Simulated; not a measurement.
All numbers below come from an electronic-structure code, DFT PBE, scalar-relativistic, plane waves, PAW. Settings: cutoff 420 eV, Γ-centred meshes spaced at most about 0.3 Å⁻¹, and about 0.25 Å⁻¹ or finer for metals (2π included), Gaussian smearing. No spin polarisation in the final relaxations.

All energies are static (0 K, no zero-point motion).

Two forms of Ga2Te2O were relaxed alike.

A. Space group P6/mmm (No. 191), hexagonal, a = 5.280 Å, c = 8.399 Å. Ga has 1 O at 1.93 Å and 6 Te at 3.61 Å; around Te lie 3 O at 3.05 Å, 3 Te at 3.05 Å and 6 Ga at 3.61 Å; around O lie 2 Ga at 1.93 Å and 6 Te at 3.05 Å.

B. Space group P-3m1 (No. 164), trigonal, a = 4.115 Å, c = 7.326 Å. Around Ga lie 3 Te at 2.72 Å, 3 Ga at 2.96 Å and 1 Te at 3.08 Å; Te is surrounded by 3 Ga at 2.72 Å, 3 O at 2.79 Å and 1 Ga at 3.08 Å; around O lie 6 Te at 2.79 Å.

**Question.** Which would you expect to be lower, and how large is the difference?

**Answer.** A is lower, by 113 meV/atom. A has space group P6/mmm (No. 191), 40.6 Å³/atom and no gap on its mesh; B has space group P-3m1 (No. 164), 21.5 Å³/atom and no gap. Counting O or Te atoms around Ga (for each partner element, those within 1.25 times its shortest distance or 1.15 times the sum of covalent radii, where it is the nearest in units of that sum or under 1.3; a plus sign parts groups by distance over the sum of covalent radii), A has Ga 1 and B has Ga 3+1. Both come from invented guesses. A third cell relaxed alike, in P6/mmm, lies 123 meV/atom below the lower of the two.

Weakly bound directions are ill-defined at this level, which has no dispersion term (P6/mmm), and this can change margins and order among such cells. These runs have no spin–orbit coupling, which can matter for Te. The zero gap of P6/mmm, P-3m1 may come from the functional, which often closes small gaps, or the cell may be a true semimetal. Cells relaxed within their symmetry can be saddle points.

Cost: 3 of the runs behind this (PBE cell relaxation; inputs of 5 atoms) needed 3.5 to 5.4 min of wall time each, on one thread of Arm Neoverse V1. Launch command: `dft run input.yaml --threads 1 --pin off --max-ram 2560MiB --backend cpu --events-out ev --progress --plain --runs-dir out`. The hosts were shared with other jobs. The program was a development build.
